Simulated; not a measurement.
# LaNi2P2 (I4/mmm): the equilibrium volume

At what volume is LaNi2P2 (I4/mmm) free of pressure? The start comes from a prototype table, not from a measured structure.

Computed with an electronic-structure code (DFT PBE, scalar-relativistic, plane waves, PAW, unless a step's input says otherwise).

1 further run of the same task is left out (it didn't finish). Runs told in other sessions of the task aren't counted.

## (1) Starting point

It takes space group I4/mmm (No. 139, tetragonal). The conventional cell has a = 3.907 Å, b = 3.907 Å, c = 10.232 Å, α = 90.00°, β = 90.00°, γ = 90.00°. La (site symmetry 4/mmm) has 8 P at 3.05 Å and 8 Ni at 3.22 Å in its first shell of neighbours. Around Ni (site symmetry -4m2) lie 4 P at 2.33 Å. Around P (site symmetry 4mm) lie 4 Ni at 2.33 Å and 1 P at 2.58 Å and 4 La at 3.05 Å.

Coordinates:

```cif
data_structure
_symmetry_space_group_name_H-M 'I4/mmm'
_symmetry_Int_Tables_number 139
_cell_length_a 3.9071
_cell_length_b 3.9071
_cell_length_c 10.2320
_cell_angle_alpha 90.000
_cell_angle_beta 90.000
_cell_angle_gamma 90.000
_cell_volume 156.20
loop_
_atom_site_label
_atom_site_type_symbol
_atom_site_symmetry_multiplicity
_atom_site_Wyckoff_symbol
_atom_site_fract_x
_atom_site_fract_y
_atom_site_fract_z
_atom_site_occupancy
La1 La 2 a 0.00000 0.00000 0.00000 1
Ni1 Ni 4 d 0.00000 0.50000 0.25000 1
P1 P 4 e 0.00000 0.00000 0.37400 1
```

Starting moments: Ni 0.80 μB.

## (2) The first run (PBE, 6×6×6 mesh)

The input, input.yaml:

```yaml
crystal:
  lattice:
    - [-1.95356354, 1.95356354, 5.11601541]
    - [1.95356354, -1.95356354, 5.11601541]
    - [1.95356354, 1.95356354, -5.11601541]
  atoms:
    - { symbol: La, position: [0.0, 0.0, 0.0] }
    - { symbol: Ni, position: [0.75, 0.25, 0.5], spin: 0.8 }
    - { symbol: Ni, position: [0.25, 0.75, 0.5], spin: 0.8 }
    - { symbol: P, position: [0.374, 0.374, 0.0] }
    - { symbol: P, position: [0.626, 0.626, 0.0] }
basis:
  ecutwfc: 420
kpoints:
  mp_grid: { grid: [6, 6, 6] }
hamiltonian:
  xc: pbe
scf:
  occupations: { method: gaussian, width: 0.1 }
  lower_state_search: "off"
output:
  forces: true
  stress: true
  eigenvalues: true
  populations: true
magnetization:
  spin_polarized: true
```

On the command line:

```bash
dft run input.yaml --threads 8 --pin off --max-ram 14336MiB --backend cpu --events-out ev --progress --plain --runs-dir out
```

What it wrote, shortened:

```text
Warning: RAYON_NUM_THREADS=8 ignored (pool sized by the plan → 8); use --threads N
[...]
La: projections on atomic orbitals take those of the free atom [Kr 4d10] 4f0 5s2 5p6 5d1 6s2, of charge +0.00 (hamiltonian.pseudopotentials.projection_atoms); the dataset's partial waves leave at most 1.9e-5 of an orbital's norm unspanned inside its sphere
[...]
Pseudopotentials: kind: paw
Pseudopotential: La, paw, valence charge 11, recommended cutoff 420 eV (normal), La.paw
Pseudopotential: Ni, paw, valence charge 18, recommended cutoff 420 eV (normal), Ni.paw
Pseudopotential: P, paw, valence charge 5, recommended cutoff 420 eV (normal), P.paw
Functional definition: PBE
[...]
Crystal: 5 atoms, lattice volume = 78.099 Å³
Basis set: ecut = 420 eV, 1549 PW (Γ), FFT grids on a1+a3, a2+a3, a3, exchange–correlation on 54×54×80 points (8 copies of the dense FFT grid, shifted against one another)
Bands: 36, of which v1, the nominal top of the filled ones, is band 29 counted from 1 (28 counted from 0)
Symmetry: 16 space group operations
Space group: I4/mmm (ITA 139), of the structure as read, at distance tolerance 4.3e-5 Å
Magnetic group: BNS 139.531 (UNI 1191), of the structure as read, at distance tolerance 4.3e-5 Å
k-points: 30 of 216
[...]
Starting moments: Σ|m| = 1.6 μB on 2 of 5 sites
[...]
SCF iter   1: F=—  HF=-19447.096374 eV  |F-HF|=—  |Δ(HF+E_count)|=         —  Δρ=8.45e-2 (↑8.45e-2 ↓8.13e-2)  dr2=2.31e1  dr2_m=5.77e-2  M=1.330 μB ∫|m|=1.492 μB  β_m=0.30  ethr=3.10e-3  ⟨swp⟩=5.7  Hψ=7981  notcnv=0
[...]
WARN: the starting moments were not kept: the SCF closed with an absolute magnetisation of 8.4e-6 μB, where they sum to 1.6 μB in size (2 sites). That is at most 0.1 of that sum. Measured as dr2_m measures the in/out step, that magnetisation stands 3.0e-11 eV from none, at or under the [...]
SCF converged after 17 iterations
Magnetization: 0.0000 μB (28.5000 up, 28.5000 down)
Absolute magnetization: 0.0000 μB (∫|ρ↑−ρ↓|, with the PAW one-centre terms)
Spin contamination: 0.0000 ħ² per cell (⟨S²⟩ above its minimum at these occupations)
Per-site moments (μB) at R_I (Å): [(-2.8815106209097196e-7, 1.2576143547547176), (2.3306091142935422e-6, 0.9608852987848787), (2.3306091138085007e-6, 0.9608852987848787), (5.276679847816374e-7, 0.9608852987848787), (5.276679847034747e-7, 0.9608852987848787)]
Free energy (F): -19445.790059 eV
[...]
E sigma→0 (E₀):  -19445.781899 eV
Entropy (-TS):   -0.016319 eV (-3.264 meV/atom)
Fermi energy:    14.557937 eV
[...]
--- Forces (eV/Å), atoms counted from 1 ---
  atom   1  La     0.00000000     0.00000000     0.00000000
  atom   2  Ni     0.00000000     0.00000000     0.00000000
  atom   3  Ni     0.00000000     0.00000000     0.00000000
  atom   4  P      0.00000000     0.00000000    -0.85009385
  atom   5  P      0.00000000     0.00000000     0.85009385
[...]
--- Stress (GPa, compression-positive) ---
        1.990145       0.000000       0.000000
        0.000000       1.990145       0.000000
        0.000000      -0.000000      -4.380975
  P = ⅓ Tr σ = -0.1336 GPa (-1.336 kbar)
--- Band table (eV; the first three rows and the last of 60) ---
[...]
--- Löwdin populations: 5 sites ---
  site symbol       q [e]    m [muB]
     0     La     11.1562    -0.0000
     1     Ni     17.4788     0.0000
     2     Ni     17.4788     0.0000
     3      P      5.1683     0.0000
     4      P      5.1683     0.0000
  spilling = 0.009641 (of n_electrons = 57.000000)
```

Run time: 3.2 s. Hardware: 8 threads of Arm Neoverse V2, shared host; peak memory 0.57 GiB.

In short: volume 15.620 Å³/atom, pressure -0.13 GPa, a metal on this mesh, no moment left.

## (3) Full relaxation (PBE, 8×8×8 mesh)

The input, input.yaml:

```yaml
crystal:
  lattice:
    - [-1.95356354, 1.95356354, 5.11601541]
    - [1.95356354, -1.95356354, 5.11601541]
    - [1.95356354, 1.95356354, -5.11601541]
  atoms:
    - { symbol: La, position: [0.0, 0.0, 0.0] }
    - { symbol: Ni, position: [0.75, 0.25, 0.5] }
    - { symbol: Ni, position: [0.25, 0.75, 0.5] }
    - { symbol: P, position: [0.374, 0.374, 0.0] }
    - { symbol: P, position: [0.626, 0.626, 0.0] }
basis:
  ecutwfc: 420
kpoints:
  mp_grid: { grid: [8, 8, 8] }
hamiltonian:
  xc: pbe
scf:
  occupations: { method: gaussian, width: 0.1 }
output:
  forces: true
  stress: true
  eigenvalues: true
relax:
  adjacent_minimum: "off"
  f_tol: 0.05
  max_steps: 80
  cell: { stress_tol: 0.5 }
```

On the command line:

```bash
dft run input.yaml --threads 8 --pin off --max-ram 14336MiB --backend cpu --events-out ev --progress --plain --runs-dir out
```

What it wrote:

```text
Warning: RAYON_NUM_THREADS=8 ignored (pool sized by the plan → 8); use --threads N
basis.fft_grid_basis auto: the FFT boxes are laid along the combinations [[1, 0, 1], [0, 1, 1], [0, 0, 1]] of the cell's own vectors, 3.907, 3.907 and 5.814 Å long. The dense box has 27×27×40 points. Along the cell's own vectors, as sized, it would have 40×40×40, 2.19 times as many. Of the 16 symmetry operations that the crystal satisfies within crystal.symmetry.tolerance (time reversal apart; of a slab, those that keep its plane) the dense box along the cell's own vectors carries 16, and the one as laid loses 12 of those. basis.fft_grid_basis: typed keeps the cell's own vectors: state it where this run's energies or levels are differenced outside the engine with another run's, or held beside a run that keeps those vectors.
Engine: dft, aarch64-unknown-linux-gnu
[... 5 set-up lines as earlier in the session ...]
  parameter kappa = 0.804
  parameter beta = 0.06672455060314922
  exchange = pbe_x(kappa = kappa, mu = beta*pi^2/3)
  correlation = pbe_c(beta = beta)
Crystal: 5 atoms, lattice volume = 78.099 Å³
Basis set: ecut = 420 eV, 1549 PW (Γ), FFT grids on a1+a3, a2+a3, a3, exchange–correlation on 54×54×80 points (8 copies of the dense FFT grid, shifted against one another)
Bands: 35, of which v1, the nominal top of the filled ones, is band 29 counted from 1 (28 counted from 0)
[... 2 set-up lines as earlier in the session ...]
k-points: 59 of 512
Non-local potential: La, projectors of the file, l = 0: 3, l = 1: 2, l = 2: 2, l = 3: 3
Non-local potential: Ni, projectors of the file, l = 0: 3, l = 1: 2, l = 2: 3, l = 3: 1
Non-local potential: P, projectors of the file, l = 0: 2, l = 1: 2, l = 2: 2
PAW form: soft (Blöchl's): semilocal exchange-correlation on the pseudo side does not see the compensation charge
PAW one-centre angular grid: La, 590 points (default); XC on 64 Gauss nodes
PAW one-centre angular grid: Ni, 590 points (default); XC on 64 Gauss nodes
PAW one-centre angular grid: P, 110 points (default); XC on 64 Gauss nodes
Initial density: superposition of atomic densities (neutral atoms: chi_scale 0, normalization atom), corrected by the library's trained network
Initial wavefunctions: pseudopotential atomic-orbital guess
Functional: x = pbe(κ = 0.804, μ = 0.2195149727645171), c = pbe(β = 0.06672455060314922)
SCF iter   1: F=—  HF=-19445.807195 eV  |F-HF|=—  |Δ(HF+E_count)|=         —  Δρ=3.58e-3  dr2=3.03e-3  ethr=1.77e-3  ⟨swp⟩=6.1  Hψ=8321  notcnv=0
preconditioner: auto → Kerker (q_TF=auto, 2.589 Å⁻¹)  [metal: Δε(μ)=0.076 eV  Ē_g=7.639 eV  σ=0.100 eV  W_gap=0.41  n_scr=32 (ndim 8)  ℏωp=26.2 eV  f_vac=0.000  D(μ)=1.65/eV (n_scr^D=10)]
SCF iter   2: F=—  HF=-19445.806335 eV  |F-HF|=—  |Δ(HF+E_count)|=   8.59e-4  Δρ=2.11e-3  dr2=1.24e-3  ethr=5.32e-6  ⟨swp⟩=3.0  Hψ=4353  notcnv=0  defer=2
SCF iter   3: F=—  HF=-19445.806236 eV  |F-HF|=—  |Δ(HF+E_count)|=   9.97e-5  Δρ=7.02e-4  dr2=1.88e-4  ethr=2.17e-6  ⟨swp⟩=2.0  Hψ=2691  notcnv=0  defer=2
SCF iter   4: F=—  HF=-19445.806239 eV  |F-HF|=—  |Δ(HF+E_count)|=   3.73e-6  Δρ=2.49e-4  dr2=3.87e-5  ethr=3.31e-7  ⟨swp⟩=2.4  Hψ=3298  notcnv=0  defer=2
SCF iter   5: F=—  HF=-19445.806226 eV  |F-HF|=—  |Δ(HF+E_count)|=   1.36e-5  Δρ=9.02e-5  dr2=6.29e-6  ethr=6.79e-8  ⟨swp⟩=1.4  Hψ=2142  notcnv=0  defer=2
SCF iter   6: F=—  HF=-19445.806226 eV  |F-HF|=—  |Δ(HF+E_count)|=   3.29e-7  Δρ=1.98e-5  dr2=2.60e-7  ethr=1.10e-8  ⟨swp⟩=1.8  Hψ=2501  notcnv=0  defer=2
SCF iter   7: F=-19445.806226 eV  HF=-19445.806226 eV  |F-HF|=2.17e-8  |Δ(HF+E_count)|=   1.32e-8  Δρ=7.42e-6  dr2=2.79e-8  ethr=1.75e-10  ⟨swp⟩=10.5  Hψ=10219  notcnv=0
SCF 1 converged in 7 iterations: F = -19445.806226 eV  dr2 = 2.79e-8
relax step   1: F+E_penalty+E_count = -19445.80622550 eV  Δ(F+E_penalty+E_count) = +0.000e0 eV  max|allowed force component| = 8.088e-1 eV/Å  Δτ_max = 0.0000 Å  P = -0.205 GPa  Ω = 78.099 Å³  (7 SCF iters, dr2 threshold 1.00e-7 eV, accepted)
[... 13 lines left out ...]
relax step   2: F+E_penalty+E_count = -19445.91031408 eV  Δ(F+E_penalty+E_count) = -1.041e-1 eV  max|allowed force component| = 2.597e-1 eV/Å  Δτ_max = 0.0496 Å  P = -2.083 GPa  Ω = 79.216 Å³  energy of the carried Pulay correction = -2.162e-4 eV  (7 SCF iters, dr2 threshold 5.00e-7 eV, accepted)
[... 12 lines left out ...]
relax step   3: F+E_penalty+E_count = -19445.92964470 eV  Δ(F+E_penalty+E_count) = -1.933e-2 eV  max|allowed force component| = 2.734e-2 eV/Å  Δτ_max = 0.0161 Å  P = -0.118 GPa  Ω = 77.992 Å³  energy of the carried Pulay correction = +2.084e-5 eV  (7 SCF iters, dr2 threshold 5.00e-7 eV, accepted)
[... 12 lines left out ...]
relax step   4: F+E_penalty+E_count = -19445.92971119 eV  Δ(F+E_penalty+E_count) = -6.649e-5 eV  max|allowed force component| = 2.715e-2 eV/Å  Δτ_max = 0.0000 Å  P = -0.108 GPa  Ω = 77.992 Å³  stress off target by 3.11e-1 GPa  SCF on the basis re-selected at this cell (its energy is not comparable with the rows above)  (6 SCF iters)
basis re-selected at this cell: Δ(F+E_penalty+E_count) = -6.649e-5 eV, ΔP = +0.010 GPa vs the last step (what re-selecting the basis moved, of the pressure what is left beyond the Pulay correction that the steps carried, after the strain that the cell walked since its last selection, with what the two solves' SCF thresholds leave and, on support functions, any second-order correction that the steps lacked; it is no measure of the basis error at this ecutwfc). This SCF's stress stands 3.11e-1 GPa from its target on what of the cell is left free (relax.cell.stress_tol is 5.00e-1 GPa) and its largest allowed force component is 2.71e-2 eV/Å (relax.f_tol is 5.00e-2 eV/Å): within both
SCF converged after 6 iterations
Free energy (F): -19445.929711 eV
Harris-Foulkes:  -19445.929711 eV  (|F-HF|=1.60e-10)
Internal energy: -19445.917896 eV  (E = F + TS)
E sigma→0 (E₀):  -19445.923803 eV
Entropy (-TS):   -0.011815 eV (-2.363 meV/atom)
Fermi energy:    14.672233 eV
--- Per-component energies (eV) ---
  E_band       = -628.248159
  E_kinetic    = 908.044865
  E_local      = -10051.645784  (includes V_loc(G=0)·N_el)
  E_nonlocal   = 1439.192629
  E_hartree    = 4355.736066
  E_xc         = -436.160269
  E_vxc        = -493.662041  (∫ρ·V_xc dr)
  E_paw        = -9821.303193  (= ΣΔE_a)
  E_vpaw       = -1141.649736  (= ΣTr[D̂ρ^β])
  E_aug_tail   = 0.001015  (compensation charges beyond the density's cutoff)
  E_ewald      = -5839.783225
  E_smearing   = -0.011815  (= −TS)
  E_closure    = -0.000000  (closes the sum)
  Σ components = -19445.929711   (vs F -19445.929711, Δ=0.00e0)
--- Forces (eV/Å), atoms counted from 1 ---
  atom   1  La     0.00000000     0.00000000     0.00000000
  atom   2  Ni     0.00000000    -0.00000000     0.00000000
  atom   3  Ni     0.00000000     0.00000000     0.00000000
  atom   4  P     -0.00000000     0.00000000     0.02714973
  atom   5  P     -0.00000000     0.00000000    -0.02714973
  max |Σ_I F_I| component: 1.39e-17 eV/Å
--- Stress (GPa, compression-positive) ---
       -0.006133      -0.000000       0.000000
       -0.000000      -0.006133       0.000000
        0.000000       0.000000      -0.311419
  P = ⅓ Tr σ = -0.1079 GPa (-1.079 kbar)
--- Band table (eV; the first three rows and the last of 59) ---
  k-point 0: bands = ["-88.6352", "-88.6316", "-49.1077", "-49.1028", "-49.0358", "-49.0358", "-49.0102", "-49.0102", "-17.5012", "-1.4931", "-1.1877", "-1.1877", "1.6591", "4.8206", "7.8313", "10.6498", "10.6498", "10.9009", "10.9009", "11.5691", "11.7606", "12.6409", "12.8277", "13.0456", "13.0456", "13.1229", "13.6670", "13.8027", "14.9764", "14.9764", "16.3644", "17.2028", "17.3267", "17.4227", "17.4227"]
[... 3 lines left out ...]
--- Relaxed structure (3 steps of the walk, 3 accepted, 1 SCFs on fresh bases) ---
  F+E_penalty+E_count = -19445.92971119 eV   max|allowed force component| = 2.715e-2 eV/Å   (the final SCF, on the basis selected at the relaxed cell)
  cell:  # Å, volume = 77.9924 Å³
    - [-2.002065694414438, 2.002065694414438, 4.864474101293492]
    - [2.002065694414438, -2.002065694414438, 4.864474101293492]
    - [2.002065694414438, 2.002065694414438, -4.864474101293492]
  atoms:
    - { symbol: La, position: [7.459695370911669e-19, 7.459695370911673e-19, 4.122105278423209e-34] }
    - { symbol: Ni, position: [0.7500000000000001, 0.25000000000000006, 0.5000000000000001] }
    - { symbol: Ni, position: [0.25000000000000006, 0.7500000000000001, 0.5000000000000001] }
    - { symbol: P, position: [0.3675797999489367, 0.3675797999489367, 2.7219424492576977e-35] }
    - { symbol: P, position: [0.6324202000510635, 0.6324202000510635, 5.542660013001141e-35] }
```

Wall time 6.4 s (8 threads of Arm Neoverse V2, shared host); peak memory 0.58 GiB.

The steps of the relaxation:

```csv
step,energy from step 1 (meV/atom),largest force component (eV/Å),pressure (GPa),volume (Å³/atom)
1,0.0,0.809,-0.20,15.620
2,-20.8,0.260,-2.08,15.843
3,-24.7,0.027,-0.12,15.598
4,-24.7,0.027,-0.11,15.598
```

Step 1 is the start. Step 4 repeats the geometry before it on a plane-wave basis chosen anew for the final cell, which leaves the energy as it was.

In short: volume 15.598 Å³/atom, pressure -0.11 GPa, a metal on this mesh.

## (4) Full relaxation

The input, input.yaml:

```yaml
crystal:
  lattice:
    - [-2.0020656944, 2.0020656944, 4.8644741013]
    - [2.0020656944, -2.0020656944, 4.8644741013]
    - [2.0020656944, 2.0020656944, -4.8644741013]
  atoms:
    - { symbol: La, position: [0.0, 0.0, 0.0] }
    - { symbol: Ni, position: [0.75, 0.25, 0.5] }
    - { symbol: Ni, position: [0.25, 0.75, 0.5] }
    - { symbol: P, position: [0.3675797999, 0.3675797999, 0.0] }
    - { symbol: P, position: [0.6324202001, 0.6324202001, 0.0] }
basis:
  ecutwfc: 420
kpoints:
  mp_grid: { grid: [12, 12, 12] }
hamiltonian:
  xc: pbe
scf:
  occupations: { method: gaussian, width: 0.05 }
output:
  forces: true
  stress: true
  eigenvalues: true
  write_density: true
  write_potential: true
  elf: true
  volumetric_format: npy
relax:
  adjacent_minimum: "off"
  f_tol: 0.005
  max_steps: 80
  cell: { stress_tol: 0.05 }
```

On the command line:

```bash
dft run input.yaml --threads 8 --pin off --max-ram 14336MiB --backend cpu --events-out ev --progress --plain --runs-dir out
```

What it wrote, shortened:

```text
Warning: RAYON_NUM_THREADS=8 ignored (pool sized by the plan → 8); use --threads N
[...]
[... 5 set-up lines as earlier in the session ...]
[...]
Crystal: 5 atoms, lattice volume = 77.992 Å³
Basis set: ecut = 420 eV, 1509 PW (Γ), exchange–correlation on 80×80×80 points (8 copies of the dense FFT grid, shifted against one another)
Bands: 35, of which v1, the nominal top of the filled ones, is band 29 counted from 1 (28 counted from 0)
[... 2 set-up lines as earlier in the session ...]
k-points: 163 of 1728
[...]
       -0.000000      -0.037252      -0.000000
       -0.000000      -0.000000       0.010444
  P = ⅓ Tr σ = -0.0214 GPa (-0.214 kbar)
--- Band table (eV; the first three rows and the last of 163) ---
[...]
--- Relaxed structure (4 steps of the walk, 4 accepted, 1 SCFs on fresh bases) ---
  F+E_penalty+E_count = -19445.92989926 eV   max|allowed force component| = 3.435e-3 eV/Å   (the final SCF, on the basis selected at the relaxed cell)
  cell:  # Å, volume = 77.7849 Å³
    - [-2.005090330311311, 2.005090330311311, 4.836900566924353]
    - [2.005090330311311, -2.005090330311311, 4.836900566924353]
    - [2.005090330311311, 2.005090330311311, -4.836900566924353]
  atoms:
    - { symbol: La, position: [8.91526730254986e-21, 8.915267302549933e-21, 2.074626607202457e-34] }
    - { symbol: Ni, position: [0.75, 0.2500000000000001, 0.49999999999999994] }
    - { symbol: Ni, position: [0.2500000000000001, 0.75, 0.49999999999999994] }
    - { symbol: P, position: [0.36830657177983595, 0.36830657177983595, -1.5721220824872096e-34] }
    - { symbol: P, position: [0.6316934282201642, 0.6316934282201642, -1.9316544827477752e-34] }
```

Run time: 22 s. Hardware: 8 threads of Arm Neoverse V2, shared host; peak memory 0.77 GiB.

The steps of the relaxation:

```csv
step,energy from step 1 (meV/atom),largest force component (eV/Å),pressure (GPa),volume (Å³/atom)
1,0.0,0.027,-0.12,15.598
2,-0.1,0.035,0.02,15.574
3,-0.2,0.023,0.15,15.544
4,-0.2,0.003,-0.02,15.557
5,-0.2,0.003,-0.02,15.557
```

Step 1 is the start. Step 5 repeats the geometry before it on a plane-wave basis chosen anew for the final cell, which leaves the energy as it was. The run keeps the 16 symmetry operations that it found, so it can't reach a distortion that breaks them.

This gives: volume 15.557 Å³/atom, pressure -0.02 GPa, a metal on this mesh.

## (5) Pressure against volume so far

```
step  level      mesh  relaxed  volume (Å³/atom)  pressure (GPa)
   2    PBE     6×6×6  nothing            15.620           -0.13
   3    PBE     8×8×8      all            15.598           -0.11
   4    PBE  12×12×12      all            15.557           -0.02
```

The cell before and after:

| cell as typed | before | after | change |
| --- | --- | --- | --- |
| a (Å) | 5.814 | 5.607 | -3.6 % |
| b (Å) | 5.814 | 5.607 | -3.6 % |
| c (Å) | 5.814 | 5.607 | -3.6 % |
| α (°) | 140.73 | 138.09 | -2.64° |
| β (°) | 140.73 | 138.09 | -2.64° |
| γ (°) | 56.74 | 60.76 | +4.02° |
| volume (Å³/atom) | 15.620 | 15.557 | -0.4 % |
| shortest distance (Å) | 2.329 | 2.309 | -0.9 % |
| space group | I4/mmm | I4/mmm | same |

## (6) What came out

| quantity | value |
| --- | --- |
| volume | 15.557 Å³/atom |
| pressure | -0.02 GPa |
| conventional cell | a = 4.010 Å, b = 4.010 Å, c = 9.674 Å, α = 90.00°, β = 90.00°, γ = 90.00° |
| gap on the mesh | none (metal) |

What this shows: From the first run shown, the volume went from 15.62 to 15.56 Å³/atom (-0.4 %) in 3 runs, where the pressure is zero within 0.02 GPa. Spin polarisation wasn't allowed in this run.
